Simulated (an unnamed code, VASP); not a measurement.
## Si2HC2: VASP beside the unnamed code

File INCAR:

```
PREC = Accurate ; ENCUT = 520
EDIFF = 1E-7 ; ISMEAR = 0
SIGMA = 0.05 ; LREAL = False
LASPH = True ; NELM = 100
ALGO = Fast ; ISIF = 2
LWAVE = False ; LCHARG = False
LDIPOL = True ; IDIPOL = 3
DIPOL = 0.5 0.5 0.231 ; GGA = PE
IVDW = 12 ; NBANDS = 28
```

File KPOINTS:

```
regular mesh
0
Gamma
  6 6 1
```

Contents of POSCAR:

```
Si2HC2
1.0
    6.1824279993     -0.0000000001      0.0000000000
   -3.0912139996      5.3541397045      0.0000000000
    0.0000000000      0.0000000000     18.0000000000
C Si H
4 4 2
Direct
    0.1666666667      0.3333333333      0.2222222222
    0.1666666667      0.8333333333      0.2222222222
    0.6666666667      0.3333333333      0.2222222222
    0.6666666667      0.8333333333      0.2222222222
    0.3333333333      0.1666666667      0.2222222222
    0.3333333333      0.6666666667      0.2222222222
    0.8333333333      0.1666666667      0.2222222222
    0.8333333333      0.6666666667      0.2222222222
    0.4474316563      0.5000000000      0.2650000000
    0.5525683437      0.5000000000      0.2650000000
```

Input for the unnamed code:

```yaml
crystal:
  lattice:
    - [6.1824279993, -1.0e-10, 0.0]
    - [-3.0912139996, 5.3541397045, 0.0]
    - [0.0, 0.0, 18.0]
  atoms:
    - { symbol: C, position: [0.1666666667, 0.3333333333, 0.2222222222] }
    - { symbol: C, position: [0.1666666667, 0.8333333333, 0.2222222222] }
    - { symbol: C, position: [0.6666666667, 0.3333333333, 0.2222222222] }
    - { symbol: C, position: [0.6666666667, 0.8333333333, 0.2222222222] }
    - { symbol: Si, position: [0.3333333333, 0.1666666667, 0.2222222222] }
    - { symbol: Si, position: [0.3333333333, 0.6666666667, 0.2222222222] }
    - { symbol: Si, position: [0.8333333333, 0.1666666667, 0.2222222222] }
    - { symbol: Si, position: [0.8333333333, 0.6666666667, 0.2222222222] }
    - { symbol: H, position: [0.4474316563, 0.5, 0.265] }
    - { symbol: H, position: [0.5525683437, 0.5, 0.265] }
basis:
  ecutwfc: 420
kpoints:
  mp_grid: { grid: [6, 6, 1] }
hamiltonian:
  xc: pbe
  dispersion: d3bj
scf:
  occupations: { method: gaussian, width: 0.05 }
output:
  forces: true
  eigenvalues: true
efield:
  axis: 3
  dipole_correction: true
  ramp_width: 0.04
```

Alike in both runs: task single point; functional PBE; dispersion D3(BJ); k mesh 6 × 6 × 1; occupations gaussian, width 0.05 eV; no spin polarisation.

|  | VASP | unnamed code |
| --- | --- | --- |
| version | VASP 6.6.1 | unnamed code |
| potentials or method | VASP PAW PBE potentials, release 64 (C, Si, H) | scalar-relativistic, plane waves, PAW |
| plane-wave cutoff (eV) | 520 | 420 |
| valence electrons in the cell | 34 | 34 |

The unnamed code gave:

| Item | Value |
| --- | --- |
| gap on the k mesh at the Fermi level (eV) | 1.95 |
| least direct gap on the mesh (eV) | 1.95 |
| rms of the force components (eV/Å) | 1.438 |

Problem. What did VASP give for the same quantities?

Solution. gap on the k mesh at the Fermi level (eV): 1.94; least direct gap on the mesh (eV): 1.94; rms of the force components (eV/Å): 1.454.

Atom by atom the forces differ by 0.022 eV/Å (rms over components).

PBE gaps usually lie below the measured ones, often by a third to a half.

How long it took:

- unnamed code: 13 s of wall time on 1 thread of an Intel Xeon 6975P-C (Granite Rapids), started by `dft run input.yaml --threads 1 --pin off --max-ram 3072MiB --backend cpu --events-out ev --progress --plain --runs-dir out`.

Each run was timed once on a shared host, so it is rough. A run may also have computed things that aren't shown. The unnamed code was a development build.
